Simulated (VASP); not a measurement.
**CdTe in VASP 6.6.1, single-point calculation**

INCAR

```
SIGMA = 0.3
NELM = 120
ISIF = 2
EDIFF = 1E-7
PREC = Accurate
IBRION = -1
GGA = PE
LREAL = .FALSE.
ISMEAR = -4
NELECT = 17.98
LWAVE = .FALSE.
LASPH = .TRUE.
LCHARG = .FALSE.
NSW = 0
NBANDS = 16
ENCUT = 520
```

KPOINTS

```
KPOINTS created by Atomic Simulation Environment
0
Gamma
6 6 6
0 0 0
```

POSCAR

```
Cd Te
 1.0000000000000000
    -0.0126824931000000    3.2672726240999999    3.2672726240999999
     3.2672726240999999   -0.0126824931000000    3.2672726240999999
     3.2672726240999999    3.2672726240999999   -0.0126824931000000
 Cd  Te
   1   1
Cartesian
 -0.0025547429213972 -0.0025547429213972 -0.0025547429213972
  1.6330204316963970  1.6330204316963970  1.6330204316963972
```

The recommended PBE PAW datasets give the neutral cell 18 valence electrons.

Command

```
mpirun -np 1 vasp_std
```

Q: Predict the outcome of this run.

A: It converged. Results: pressure 1.0 GPa.

OSZICAR

```
N       E                     dE             d eps       ncg     rms          rms(c)
DAV:   1     0.102109746261E+03    0.10211E+03   -0.75899E+03  1024   0.909E+02
DAV:   2    -0.138208508546E+01   -0.10349E+03   -0.98869E+02  1208   0.237E+02
DAV:   3    -0.502781432720E+01   -0.36457E+01   -0.36401E+01  1200   0.466E+01
DAV:   4    -0.506158162604E+01   -0.33767E-01   -0.33765E-01  1576   0.394E+00
DAV:   5    -0.506165814895E+01   -0.76523E-04   -0.76523E-04  1280   0.179E-01    0.523E+00
DAV:   6    -0.484895375965E+01    0.21270E+00   -0.36866E-01  1216   0.717E+00    0.433E+00
DAV:   7    -0.483381632248E+01    0.15137E-01   -0.10124E-01  1168   0.205E+00    0.168E+00
DAV:   8    -0.483471625440E+01   -0.89993E-03   -0.10096E-02  1152   0.112E+00    0.451E-01
DAV:   9    -0.483503354504E+01   -0.31729E-03   -0.92701E-04  1144   0.311E-01    0.103E-01
DAV:  10    -0.483508569965E+01   -0.52155E-04   -0.10747E-04  1352   0.995E-02    0.548E-02
DAV:  11    -0.483512354075E+01   -0.37841E-04   -0.77929E-05  1160   0.543E-02    0.390E-02
DAV:  12    -0.483512264219E+01    0.89856E-06   -0.31945E-06  1264   0.135E-02    0.221E-02
DAV:  13    -0.483512241141E+01    0.23078E-06   -0.73172E-07  1264   0.395E-03    0.119E-02
DAV:  14    -0.483512248502E+01   -0.73604E-07   -0.70285E-07  1168   0.491E-03
   1 F= -.48351225E+01 E0= -.48351225E+01  d E =0.000000E+00
```

The cell is charged and sits in a uniform background.

On sound settings PBE gives a gap of 0.66 eV on its mesh and a pressure of 1.4 GPa for the intended cell.

Time and hardware: the VASP run behind this (2 atoms in its input) took 43 s (wall time) on one MPI rank of Intel Xeon Platinum 8488C. The host was shared with other jobs.
